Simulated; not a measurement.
Computed with an electronic-structure code, DFT PBE, scalar-relativistic, plane waves, PAW. All cells share a 420 eV cutoff and Γ-centred k meshes spaced at most about 0.3 Å⁻¹ (about 0.25 or finer for metals, 2π included). No spin polarisation.

Temperature and zero-point effects are left out.

Two relaxed structures of Ir2Rh3:

A.

```
CELL_PARAMETERS angstrom
2.73520 0.00000 0.00000
-1.36760 2.36875 0.00000
0.00000 0.00000 22.05160
ATOMIC_POSITIONS crystal
Ir 0.00000 0.00000 0.89914
Ir 0.00000 0.00000 0.10086
Ir 0.00000 0.00000 0.50000
Ir 0.33333 0.66667 0.00000
Rh 0.00000 0.00000 0.30063
Rh 0.00000 0.00000 0.69937
Rh 0.33333 0.66667 0.79912
Rh 0.33333 0.66667 0.20088
Rh 0.33333 0.66667 0.40047
Rh 0.33333 0.66667 0.59953
```

B.

```
CELL_PARAMETERS angstrom
2.73622 0.00000 0.00000
-1.36811 2.36963 0.00000
0.00000 0.00000 22.04597
ATOMIC_POSITIONS crystal
Ir 0.33333 0.66667 0.94927
Ir 0.33333 0.66667 0.15145
Ir 0.66667 0.33333 0.84855
Ir 0.66667 0.33333 0.05073
Rh 0.33333 0.66667 0.74852
Rh 0.33333 0.66667 0.35130
Rh 0.33333 0.66667 0.54960
Rh 0.66667 0.33333 0.25148
Rh 0.66667 0.33333 0.45040
Rh 0.66667 0.33333 0.64870
```

Problem. Which arrangement of the elements on these sites is preferred, and by what margin?

Solution. A is lower, by 6 meV/atom. The two share one framework of sites and differ in which element sits where. A has Ir and Rh ordered on hcp sites, space group P-6m2 (No. 187), 14.3 Å³/atom and no gap on its mesh; B has Ir and Rh ordered on hcp sites, space group P-3m1 (No. 164), 14.3 Å³/atom and no gap. Counting all near atoms (those within 1.25 times the shortest distance at each site), A and B both have Ir 12, Rh 12. Even the lower one lies +0.04 eV/atom against the reference forms of the elements (uncorrected), so neither is stable at this level. Both come from invented guesses. Shaken at random and relaxed again, B came back. The lowest form computed isn't among them: it has Ir and Rh ordered on hcp sites, space group P6_3/mmc (No. 194), 14.3 Å³/atom and lies 12 meV/atom below the best shown.

For metals, differences of a few meV/atom aren't resolved. Spin–orbit coupling, which can matter for Ir, is left out. Cells without such a test can be saddle points.
